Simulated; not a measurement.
These are results of DFT PBE, scalar-relativistic, plane waves, PAW, not measurements. Each cell gets a short relaxation within its symmetry: 420 eV, a coarse mesh through Γ, smearing of 0.15 eV, at most 16 steps to 0.08 eV/Å and 0.8 GPa. Magnetic atoms start with parallel moments. Energies are free energies per atom, good to about 0.1 eV/atom between metallic cells, end volumes are rough, and groups of ends are read at 0.1 Å.

Two unrelaxed guesses for Mn₃AlN₃:

A.

```
CELL_PARAMETERS angstrom
2.55968 1.47783 4.20451
-2.55968 1.47783 4.20451
0.00000 -2.95566 4.20451
ATOMIC_POSITIONS crystal
Mn 0.50000 0.50000 0.00000
Mn 0.00000 0.50000 0.50000
Mn 0.50000 0.00000 0.50000
Al 0.00000 0.00000 0.00000
N 0.23860 0.23860 0.23860
N 0.76140 0.76140 0.76140
N 0.50000 0.50000 0.50000
```

B.

```
CELL_PARAMETERS angstrom
3.74325 0.00000 0.00000
0.00000 3.74325 0.00000
0.00000 0.00000 6.54191
ATOMIC_POSITIONS crystal
Mn 0.50000 0.50000 0.80760
Mn 0.00000 0.50000 0.28507
Mn 0.50000 0.00000 0.28507
Al 0.00000 0.00000 0.44078
N 0.00000 0.50000 0.71311
N 0.50000 0.00000 0.71311
N 0.00000 0.00000 0.88220
```

Question: Which is lower as given, and which after relaxing?

Answer: As given, A is lower by 1.13 eV/atom. Relaxed, B is lower by 0.35 eV/atom, so the order turns round. A goes from R-3m at 13.6 Å³/atom to R-3m at 10.8 Å³/atom and gains 0.76 eV/atom. B goes from P4mm at 13.1 Å³/atom to P4/mmm at 9.5 Å³/atom and gains 2.24 eV/atom. The closest pair in A goes from Mn–N at 1.90 Å to Al–N at 1.88 Å. The closest pair in B goes from Mn–N at 1.97 Å to Al–N and Mn–N at 2.00 Å. At the end: counting N atoms around Al and Mn (those within 1.25 times the shortest such distance or 1.15 times the sum of covalent radii; a plus sign parts nearer from farther groups), A has Mn 2+2, Al 2 and B has Mn 4, Al 6.

Other magnetic orders may lie lower.

Cost: of two of the runs behind this (PBE cell relaxation; inputs of 7 atoms), the shorter took 47 s of wall time and the longer 1.8 min, on one thread of Intel Xeon Platinum 8124M (Skylake/Cascade Lake). Launch command: `dft run input.yaml --threads 1 --pin off --max-ram 2560MiB --backend cpu --events-out ev --progress --plain --runs-dir out`. The hosts were shared, and the program was a development build.
